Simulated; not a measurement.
Structure relaxation of TlSn3

Method: DFT r2SCAN, scalar-relativistic, plane waves, PAW. Cutoff 500 eV, Γ-centred k mesh, Gaussian smearing, no spin polarisation in the final step.

TlSn3 was placed on the BiF3 (D0_3) structure type (Fm-3m, No. 225), with Tl in place of Bi, Sn in place of F, at a guessed volume.

```xyz
4
Lattice="0.0000 3.9459 3.9459 3.9459 0.0000 3.9459 3.9459 3.9459 0.0000" Properties=species:S:1:pos:R:3 pbc="T T T"
Tl    0.0000    0.0000    0.0000
Sn    3.9459    3.9459    3.9459
Sn    1.9730    1.9730    1.9730
Sn    5.9189    5.9189    5.9189
```

Cell and atoms relax at zero pressure; the relaxation can't lower the symmetry of the start.

Energies over the elements count from the elements' standard structures at the same level, with no empirical corrections.

Which crystal results?

It keeps Fm-3m (No. 225). The result still has the BiF3 (D0_3) structure. Conventional cell: a = 7.631 Å. Around Tl lie 8 Sn at 3.30 Å and 6 Sn at 3.82 Å; Sn on Wyckoff site b (1 atom of the primitive cell) is coordinated by 8 Sn at 3.30 Å and 6 Tl at 3.82 Å; Sn on Wyckoff site c (2 atoms of the primitive cell) has 4 Sn at 3.30 Å, 4 Tl at 3.30 Å and 6 Sn at 3.82 Å.

```xyz
4
Lattice="0.0000 3.8157 3.8157 3.8157 0.0000 3.8157 3.8157 3.8157 0.0000" Properties=species:S:1:pos:R:3 pbc="T T T"
Tl    0.0000    0.0000    0.0000
Sn    3.8157    3.8157    3.8157
Sn    1.9079    1.9079    1.9079
Sn    5.7236    5.7236    5.7236
```

What are its volume, energy, density and gap?

The volume per atom is 27.78 Å³ and the density is 8.38 g/cm³. The energy over the elements is 0.21 eV/atom and the gap on the 10×10×10 mesh is 0 eV (a metal).

The final run used a 10×10×10 mesh on its 4-atom cell and 0.10 eV smearing. The k mesh leaves about 4 meV/atom of noise in metals. Spin–orbit coupling is left out. A structure relaxed within its symmetry needn't be a true minimum. The steps took about 3 core-minutes in all.